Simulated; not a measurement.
## The In2Se2 bilayer (AB) between two gates

How does the In2Se2 bilayer (AB) take up charge from its gate?

Calculated with an electronic-structure code; plane-wave DFT, PBE-D3(BJ), built-in PAW.

Report form: the programs' logs are mostly left out.

### Step 1. Set-up

The cell holds 8 atoms: 4 Se and 4 In. Cell: a = 4.134 Å, b = 4.134 Å, c = 57.786 Å, α = 90.0°, β = 90.0°, γ = 120.0°. Regions: layer 1: In2Se2, 4 atoms (2 Se and 2 In); layer 2: In2Se2, 4 atoms (2 Se and 2 In). Vacuum lies along c.

### Step 2. Relaxing the slab

The starting cell is a guess, so the in-plane lattice and the atoms are relaxed first, with the slab cut off from its images along the normal.

The input, input.yaml:

```yaml
crystal:
  lattice:
    - [4.134, 0.0, 0.0]
    - [-2.067, 3.5801490192, 0.0]
    - [0.0, 0.0, 57.7858189278]
  atoms:
    - { symbol: Se, position: [0.3333333333, 0.6666666667, 0.3841773018] }
    - { symbol: In, position: [0.0, 0.0, 0.4041035528] }
    - { symbol: In, position: [0.0, 0.0, 0.453250559] }
    - { symbol: Se, position: [0.3333333333, 0.6666666667, 0.47317681] }
    - { symbol: Se, position: [0.6666666667, 0.3333333333, 0.52682319] }
    - { symbol: In, position: [0.3333333333, 0.6666666667, 0.546749441] }
    - { symbol: In, position: [0.3333333333, 0.6666666667, 0.5958964472] }
    - { symbol: Se, position: [0.6666666667, 0.3333333333, 0.6158226982] }
  periodic: [true, true, false]
kpoints:
  mp_grid: { grid: [12, 12, 1] }
hamiltonian:
  xc: pbe
  dispersion: d3bj
scf:
  occupations: { method: fermi_dirac, width: 0.05 }
  convergence: { dr2_threshold: 1.0e-09 }
relax:
  f_tol: 0.004
  max_steps: 90
  cell: {}
output:
  write_potential: true
  write_density: true
  volumetric_format: npy
```

The run is started by

```console
$ dft run input.yaml --threads 4 --pin off --max-ram 12288MiB --backend cpu --events-out ev --progress --plain --runs-dir out
```

Wall time 4.5 min (4 threads of Arm Neoverse V1, shared host); peak memory 2 GiB; 18 min of CPU time.

Step by step:

```csv
step,energy less that of the first step (eV),largest force component (eV/Å),volume (Å³)
1,0.0000,0.6279,855.25
2,0.0861,1.3836,822.89
3,-0.1356,0.0773,834.53
4,-0.1501,0.0531,821.65
5,-0.1558,0.0045,814.03
6,-0.1560,0.0024,813.22
7*,-0.1538,0.0025,813.22
```

Relaxation steps marked * repeat the geometry before them on a plane-wave basis chosen anew for their cell, so energy and pressure can jump there. Relaxation step 2 was tried and not accepted.

The run keeps the 6 symmetry operations that it works with, so distortions that break them were not tested.

```csv
cell as run,before,after,change
a (Å),4.134,4.031,-2.5 %
b (Å),4.134,4.031,-2.5 %
```

The atoms that moved most (Å, along periodic axes as changes of fractional coordinates times the final cell, across vacuum about the mean position):

```csv
atom,dx,dy,dz,length
Se8,0.000,0.000,0.162,0.162
Se1,0.000,0.000,-0.161,0.161
Se5,0.000,0.000,-0.071,0.071
Se4,0.000,0.000,0.070,0.070
In6,0.000,0.000,0.066,0.066
In3,0.000,0.000,-0.066,0.066
In7,0.000,0.000,0.021,0.021
In2,0.000,0.000,-0.020,0.020
```

The lattice constant a goes from 4.134 to 4.031 Å.

### Step 3. Gated layer, added electrons 0, start network

The slab is cut off from its images along the normal. A charged sheet stands for each gate, the layer takes the opposite charge, and a barrier ahead of the sheet keeps electrons from leaking to it. The uncharged case sets the zero; a dense mesh is needed because few carriers fill a small part of the zone.

The cell differs from the one that the last finished run ended in (c 57.786 → 57.109 Å).

The input, input.yaml:

```yaml
crystal:
  lattice:
    - [4.0311414389, 0.0, 0.0]
    - [-2.0155707195, 3.4910708923, 0.0]
    - [0.0, 0.0, 57.1085820111]
  atoms:
    - { symbol: Se, position: [0.3333333333, 0.6666666667, 0.3799779164] }
    - { symbol: In, position: [0.0, 0.0, 0.402607747] }
    - { symbol: In, position: [0.0, 0.0, 0.4515459967] }
    - { symbol: Se, position: [0.3333333333, 0.6666666667, 0.4740827079] }
    - { symbol: Se, position: [0.6666666667, 0.3333333333, 0.5258896921] }
    - { symbol: In, position: [0.3333333333, 0.6666666667, 0.5484547134] }
    - { symbol: In, position: [0.3333333333, 0.6666666667, 0.5973935408] }
    - { symbol: Se, position: [0.6666666667, 0.3333333333, 0.6200220836] }
  periodic: [true, true, false]
  symmetry: { detect: true }
kpoints:
  mp_grid: { grid: [30, 30, 1] }
  band_path:
    path: [[0, 0, 0], [0.5, 0, 0], [0.33333333, 0.33333333, 0], [0, 0, 0]]
    npoints: 16
hamiltonian:
  xc: pbe
  dispersion: d3bj
scf:
  occupations: { method: fermi_dirac, width: 0.05 }
  convergence: { dr2_threshold: 1.0e-10 }
output:
  forces: true
  eigenvalues: true
  dos: { projected: true, e_range: [-3, 3], de: 0.01 }
  write_potential: true
  write_density: true
  volumetric_format: npy
  elf: true
external_charges:
  - { charge: 0, barrier: 10, axis: 3, height: 38.409, sigma: 0.25 }
  - { charge: 0, barrier: 10, axis: 3, height: 18.7, sigma: 0.25 }
```

Elapsed: 5 min, on 4 threads; peak memory 3.9 GiB; 20 min of CPU time.

This step gave:

```
gap along the path                                                                  : 1.048 eV
smallest direct gap along the path                                                  : 1.111 eV
gap, the smaller of path and mesh                                                   : 1.048 eV
potential beyond the upper barrier and gate, less the barrier, from the Fermi level : 4.925 eV
```

Running mean over a fixed 2.5 Å (it still follows the layers) of the planar mean; beyond a gate it holds the 10 eV model barrier. The electron's electrostatic potential energy less the Fermi level by z:

```csv
z (Å),electron's electrostatic potential energy less the Fermi level (eV)
5,14.9
6,14.9
7,14.9
8,14.9
9,14.9
10,14.9
11,14.9
12,14.9
13,14.9
14,14.9
15,14.9
16,14.9
17,14.9
18,12.7
19,8.68
20,4.06
21,0.447
22,-4.07
23,-4.40
24,-2.09
25,-2.48
26,-4.81
27,-3.22
28,0.808
29,1.01
30,-2.74
31,-4.94
32,-2.75
33,-1.98
34,-4.18
35,-4.42
36,-0.0443
37,3.61
38,8.22
39,12.3
40,14.9
41,14.9
42,14.9
43,14.9
44,14.9
45,14.9
46,14.9
47,14.9
48,14.9
49,14.9
50,14.9
51,14.9
52,14.9
53,14.9
```

The density of states has structure finer than the step of the table below, so its rows give means over 0.1 eV, whole bins alone (the curve runs from -3 to 2.43 eV). Peaks (eV: height): -2.92: 12.6, -2.37: 13.3, -2.25: 18.2, -2.20: 16.6, -1.80: 10.9, -1.12: 12.6, 1.71: 12.0.

Density of states against energy, zero at the Fermi level of the run, which the smearing sets inside the gap; means over each step:

energy (eV), density of states (states/eV a cell) and a bar:
```
     -2.9       10.6 #######################
     -2.8        8.8 ###################
     -2.7        8.1 #################
     -2.6        7.0 ###############
     -2.5        9.4 ####################
     -2.4       10.8 #######################
     -2.3       10.2 ######################
     -2.2       14.2 ##############################
     -2.1        6.4 ##############
     -2.0        5.2 ###########
     -1.9        8.1 #################
     -1.8        8.6 ##################
     -1.7        6.7 ##############
     -1.6        5.7 ############
     -1.5        4.8 ##########
     -1.4        3.7 ########
     -1.3        2.9 ######
     -1.2        4.3 #########
     -1.1        5.3 ###########
     -1.0        1.0 ##
     -0.9        1.0 ##
     -0.8        1.1 ##
     -0.7        1.4 ###
     -0.6        1.8 ####
     -0.5        0.0 
     -0.4        0.0 
     -0.3        0.0 
     -0.2        0.0 
     -0.1        0.0 
      0.0        0.0 
      0.1        0.0 
      0.2        0.0 
      0.3        0.0 
      0.4        0.0 
      0.5        0.1 
      0.6        0.1 
      0.7        0.1 
      0.8        0.1 
      0.9        0.2 
      1.0        0.2 
      1.1        0.7 ##
      1.2        2.3 #####
      1.3        2.7 ######
      1.4        3.0 ######
      1.5        4.7 ##########
      1.6        8.0 #################
      1.7       10.5 ######################
      1.8       10.1 #####################
      1.9        9.0 ###################
      2.0        6.9 ###############
      2.1        8.4 ##################
      2.2        4.0 #########
      2.3        2.0 ####
```

Projected DOS per atom over height of the atomic layer and energy from the Fermi level. Layers: Se In In Se Se In In Se from below.

Ten even steps from '_' (0.00 states/eV) to '@' (2.43 states/eV), each cell a mean:
```
__....____....__
::====::::====::
==++++==--++++--
::==--::::====--
................
________________
________________
________________
________________
________________
________________
________________
______....______
________________
::....::::....::
::....::::....::
==....====....==
++::::++++::::++
##..::%%@@::..**
@@::..####..::@@
**....++++....**
##::..++++..::%%
```
Columns: height of the atomic layer (Å) from 21.7 to 35.4 (not evenly spaced); rows upwards: energy from the Fermi level (eV) from -2.98 to 2.42.

The electronic bands at the labelled points (eV, zero at the Fermi level of the run, which the smearing sets inside the gap):

```csv
point,band 55,band 56,band 57,band 58,band 59,band 60,band 61,band 62
Γ,-1.40,-1.34,-1.34,-0.68,0.43,1.14,1.85,1.92
halfway,-1.93,-1.82,-1.15,-0.91,1.64,1.79,1.92,2.15
M,-2.36,-2.23,-1.93,-1.81,1.09,1.17,1.49,1.62
halfway,-2.46,-2.27,-1.88,-1.83,1.57,1.68,1.81,1.99
K,-2.37,-2.25,-2.06,-1.90,1.52,1.60,2.11,2.15
halfway,-2.31,-2.24,-1.14,-1.02,1.96,2.10,2.33,2.40
Γ,-1.40,-1.34,-1.34,-0.68,0.43,1.14,1.85,1.92
```

Electrostatic potential energy in the ca plane at fractional y = 0.667, with atoms of Se and In within 0.2 Å of it. With pseudopotentials it is smooth inside the atoms' cores, unlike the true potential.

Ten even steps from '0' (-23 eV) to '9' (10 eV), each cell a mean:
```
99999999999987666666655444556554445566666655
99999999999987666666655434556544345666666655
99999999999987666666655444556554445566666655
99999999999987666666555555566655555556666665
99999999999987766653213555666665543124566666
99999999999987766630000356666666520000466665
99999999999987766510320156666666501320266665
99999999999987766510330156666666501320266665
99999999999987766630000356666666520000466665
99999999999987766653113556666665542113566666
99999999999987666665555555566655555556666665
```
Columns run along c (16.0 Å, from fractional 0.25 to 0.53 of the cell; values clipped at the 3rd and 97th percentile), rows up along a (4.0 Å). Atoms in or near the plane, at fractional coordinates: Se at (0.38, 0.33), Se at (0.47, 0.33).

ELF in the ca plane at fractional y = 0.667, with atoms of Se and In within 0.2 Å of it. It is the smooth field of the valence electrons, not physical close to the nuclei.

Ten even steps from '0' (0.00) to '9' (0.87), each cell a mean:
```
00000000000000000012332222344432223321001577
00000000000000000000112222345432221100002677
00000000000000000012232222344432222221002577
00000000000000012456765422233222346665300356
00000000000000135788888742111113578888720123
00000000000000247999778863100013688789961011
00000000000001258998437863100014786349982001
00000000000001358998326863100014785249982001
00000000000000257999768863100013688679961001
00000000000000135889988752111113578899730023
00000000000000012467776432223222356776300256
```
Columns run along c (16.0 Å, from fractional 0.25 to 0.53 of the cell), rows up along a (4.0 Å). Atoms in or near the plane, at fractional coordinates: Se at (0.38, 0.33), Se at (0.47, 0.33).

Valence density in the ca plane at fractional y = 0.667, with atoms of Se and In within 0.2 Å of it. It is the smooth field of the valence electrons, not physical close to the nuclei.

Ten steps, logarithmic in the rise over the least value, from '0' (0 e/Å³) to '9' (27 e/Å³), each cell a mean:
```
00000000000000000000000111000001110000000011
00000000000000000000000111000001110000000011
00000000000000000000000111000001110000000011
00000000000000000000111110000000111110000001
00000000000000000012222110000000112221100000
00000000000000000023563210000000124653100000
00000000000000000126995210000000136985210000
00000000000000000126995210000000137995210000
00000000000000000124663210000000124663100000
00000000000000000012222110000000112222100000
00000000000000000001111110000000111110000001
```
Columns run along c (16.0 Å, from fractional 0.25 to 0.53 of the cell), rows up along a (4.0 Å). Atoms in or near the plane, at fractional coordinates: Se at (0.38, 0.33), Se at (0.47, 0.33).

The gap, the smaller of path and mesh, is 1.048 eV.

### Step 4. Gated layer, added electrons 1×10¹³ per cm²

Edit input.yaml of step 3 so:

```diff
@@ -16,2 +16,3 @@
   symmetry: { detect: true }
+total_charge: -0.014074
 kpoints:
@@ -30,3 +31,2 @@
   eigenvalues: true
-  dos: { projected: true, e_range: [-3, 3], de: 0.01 }
   write_potential: true
@@ -34,5 +34,6 @@
   volumetric_format: npy
-  elf: true
 external_charges:
   - { charge: 0, barrier: 10, axis: 3, height: 38.409, sigma: 0.25 }
+  - { charge: 0.007037, axis: 3, height: 39.909, sigma: 0.42 }
   - { charge: 0, barrier: 10, axis: 3, height: 18.7, sigma: 0.25 }
+  - { charge: 0.007037, axis: 3, height: 17.2, sigma: 0.42 }
```

Elapsed: 5.7 min, on 4 threads; peak memory 3.6 GiB; 23 min of CPU time.

Numbers from this step:

| Property | Result |
| --- | --- |
| energy at zero smearing | -44273.9256 eV |
| potential beyond the upper barrier and gate, less the barrier, from the Fermi level | 4.043 eV |

The electronic bands at the labelled points (eV, zero at the Fermi level):

```csv
point,band 55,band 56,band 57,band 58,band 59,band 60,band 61,band 62
Γ,-1.97,-1.90,-1.90,-1.25,-0.13,0.57,1.29,1.36
halfway,-2.50,-2.38,-1.72,-1.47,1.08,1.23,1.35,1.59
M,-2.93,-2.79,-2.50,-2.37,0.52,0.60,0.92,1.06
halfway,-3.03,-2.84,-2.44,-2.40,1.00,1.12,1.24,1.42
K,-2.94,-2.82,-2.62,-2.46,0.95,1.04,1.54,1.58
halfway,-2.88,-2.80,-1.71,-1.58,1.40,1.53,1.76,1.84
Γ,-1.97,-1.90,-1.90,-1.25,-0.13,0.57,1.29,1.36
```

Against the uncharged case this takes +0.88 V.

### Step 5. Gated layer, added electrons -1×10¹³ per cm²

Edit input.yaml of step 4 so:

```diff
@@ -16,3 +16,3 @@
   symmetry: { detect: true }
-total_charge: -0.014074
+total_charge: 0.014074
 kpoints:
@@ -36,4 +36,4 @@
   - { charge: 0, barrier: 10, axis: 3, height: 38.409, sigma: 0.25 }
-  - { charge: 0.007037, axis: 3, height: 39.909, sigma: 0.42 }
+  - { charge: -0.007037, axis: 3, height: 39.909, sigma: 0.42 }
   - { charge: 0, barrier: 10, axis: 3, height: 18.7, sigma: 0.25 }
-  - { charge: 0.007037, axis: 3, height: 17.2, sigma: 0.42 }
+  - { charge: -0.007037, axis: 3, height: 17.2, sigma: 0.42 }
```

The job ended after 5.3 min (4 threads; peak memory 3.6 GiB; 21 min of CPU time).

The electronic bands at the labelled points (eV, zero at the Fermi level):

```csv
point,band 55,band 56,band 57,band 58,band 59,band 60,band 61,band 62
Γ,-0.90,-0.86,-0.86,-0.18,0.93,1.63,2.34,2.41
halfway,-1.43,-1.33,-0.66,-0.42,2.13,2.28,2.41,2.64
M,-1.86,-1.74,-1.44,-1.32,1.57,1.66,1.99,2.11
halfway,-1.96,-1.78,-1.39,-1.34,2.06,2.17,2.30,2.48
K,-1.88,-1.76,-1.57,-1.41,2.01,2.09,2.60,2.64
halfway,-1.83,-1.75,-0.65,-0.53,2.45,2.59,2.82,2.89
Γ,-0.90,-0.86,-0.86,-0.18,0.93,1.63,2.34,2.41
```

Against the uncharged case this takes -0.81 V.

### Step 6. Gated layer, added electrons 3×10¹³ per cm²

Edit input.yaml of step 5 so:

```diff
@@ -16,3 +16,3 @@
   symmetry: { detect: true }
-total_charge: 0.014074
+total_charge: -0.04222
 kpoints:
@@ -36,4 +36,4 @@
   - { charge: 0, barrier: 10, axis: 3, height: 38.409, sigma: 0.25 }
-  - { charge: -0.007037, axis: 3, height: 39.909, sigma: 0.42 }
+  - { charge: 0.02111, axis: 3, height: 39.909, sigma: 0.42 }
   - { charge: 0, barrier: 10, axis: 3, height: 18.7, sigma: 0.25 }
-  - { charge: -0.007037, axis: 3, height: 17.2, sigma: 0.42 }
+  - { charge: 0.02111, axis: 3, height: 17.2, sigma: 0.42 }
```

The job ended after 5.5 min (4 threads; peak memory 3.5 GiB).

Against the uncharged case this takes +1.73 V.

### Step 7. Gated layer, added electrons -3×10¹³ per cm²

Edit input.yaml of step 6 so:

```diff
@@ -16,3 +16,3 @@
   symmetry: { detect: true }
-total_charge: -0.04222
+total_charge: 0.04222
 kpoints:
@@ -36,4 +36,4 @@
   - { charge: 0, barrier: 10, axis: 3, height: 38.409, sigma: 0.25 }
-  - { charge: 0.02111, axis: 3, height: 39.909, sigma: 0.42 }
+  - { charge: -0.02111, axis: 3, height: 39.909, sigma: 0.42 }
   - { charge: 0, barrier: 10, axis: 3, height: 18.7, sigma: 0.25 }
-  - { charge: 0.02111, axis: 3, height: 17.2, sigma: 0.42 }
+  - { charge: -0.02111, axis: 3, height: 17.2, sigma: 0.42 }
```

It took 5.2 min on 4 threads; peak memory 3.6 GiB.

Against the uncharged case this takes -1.50 V.

### Step 8. Gated layer, added electrons 10×10¹³ per cm²

Edit input.yaml of step 7 so:

```diff
@@ -16,3 +16,3 @@
   symmetry: { detect: true }
-total_charge: 0.04222
+total_charge: -0.14073
 kpoints:
@@ -31,2 +31,3 @@
   eigenvalues: true
+  dos: { projected: true, e_range: [-3, 3], de: 0.01 }
   write_potential: true
@@ -34,6 +35,7 @@
   volumetric_format: npy
+  elf: true
 external_charges:
   - { charge: 0, barrier: 10, axis: 3, height: 38.409, sigma: 0.25 }
-  - { charge: -0.02111, axis: 3, height: 39.909, sigma: 0.42 }
+  - { charge: 0.070365, axis: 3, height: 39.909, sigma: 0.42 }
   - { charge: 0, barrier: 10, axis: 3, height: 18.7, sigma: 0.25 }
-  - { charge: -0.02111, axis: 3, height: 17.2, sigma: 0.42 }
+  - { charge: 0.070365, axis: 3, height: 17.2, sigma: 0.42 }
```

Wall time 5.6 min (4 threads); peak memory 3.8 GiB.

The electron's electrostatic potential energy less the Fermi level oscillates, so the rows of the table below give means over windows of 2 Å about each position, cut where the curve ends. Its maxima inside the range that stand out by 2 % of the span (Å: eV): 24.4: -2.92, 28.6: 0.314, 32.7: -2.92. Its minima: 22.5: -6.11, 26.3: -6.03, 30.8: -6.03, 34.7: -6.12.

Running mean over a fixed 2.5 Å (it still follows the layers) of the planar mean; beyond a gate it holds the 10 eV model barrier. The electron's electrostatic potential energy less the Fermi level by z; means over each step:

z (Å), electron's electrostatic potential energy less the Fermi level (eV) and a bar from the least value:
```
        6       10.7 ##############################
        8       10.7 ##############################
       10       10.7 ##############################
       12       10.7 ##############################
       14       10.7 ##############################
       16       10.8 ##############################
       18        9.1 ###########################
       20        2.5 ##############
       22       -4.5 #
       24       -3.7 ###
       26       -5.1 
       28       -0.9 ########
       30       -3.5 ###
       32       -4.1 ##
       34       -4.9 
       36       -1.6 #######
       38        5.6 ####################
       40       10.5 ##############################
       42       10.7 ##############################
       44       10.7 ##############################
       46       10.7 ##############################
       48       10.7 ##############################
       50       10.7 ##############################
       52       10.7 ##############################
```

Against the uncharged case this takes +4.21 V.

### Step 9. Gated layer, added electrons -10×10¹³ per cm²

Edit input.yaml of step 8 so:

```diff
@@ -16,3 +16,3 @@
   symmetry: { detect: true }
-total_charge: -0.14073
+total_charge: 0.14073
 kpoints:
@@ -38,4 +38,4 @@
   - { charge: 0, barrier: 10, axis: 3, height: 38.409, sigma: 0.25 }
-  - { charge: 0.070365, axis: 3, height: 39.909, sigma: 0.42 }
+  - { charge: -0.070365, axis: 3, height: 39.909, sigma: 0.42 }
   - { charge: 0, barrier: 10, axis: 3, height: 18.7, sigma: 0.25 }
-  - { charge: 0.070365, axis: 3, height: 17.2, sigma: 0.42 }
+  - { charge: -0.070365, axis: 3, height: 17.2, sigma: 0.42 }
```

Run time: 5.6 min. Hardware: 4 threads; peak memory 3.8 GiB; 22 min of CPU time.

The density of states has structure finer than the step of the table below, so its rows give means over 0.2 eV, whole bins alone (the curve runs from -3 to 1.99 eV). Peaks (eV: height): -2.82: 15.8, -2.11: 11.1, -1.62: 20.7, -1.57: 17.6, -1.24: 12.6, -0.47: 12.4.

Table of density of states by energy, zero at the Fermi level; means over each step:

```csv
energy (eV),density of states (states/eV a cell)
-2.8,5.98
-2.6,4.31
-2.4,5.42
-2.2,9.64
-2.0,7.10
-1.8,9.75
-1.6,13.4
-1.4,5.19
-1.2,8.84
-1.0,5.69
-0.8,4.18
-0.6,3.54
-0.4,3.07
-0.2,1.01
0.0,1.24
0.2,0
0.4,0
0.6,0
0.8,0
1.0,4.7e-5
1.2,0.0944
1.4,0.141
1.6,0.197
1.8,1.80
```

Against the uncharged case this takes -3.83 V.

(Part 1 of 2 ends here.)

[Logs are printed without paths, hosts, clocks, repeated set-up lines and the standing remarks that a program may print on its own settings, such as how far it seeks lower states.]

[Hosts, paths, dates, database ids (printed as entryN), source tags and the programs' standing remarks are cut or masked in the printed files.]

[Maps of the electrostatic potential energy from the program leave out the sawtooth potential of an applied field or a dipole correction, so their vacuum need not be flat; planar profiles and work functions include it.]
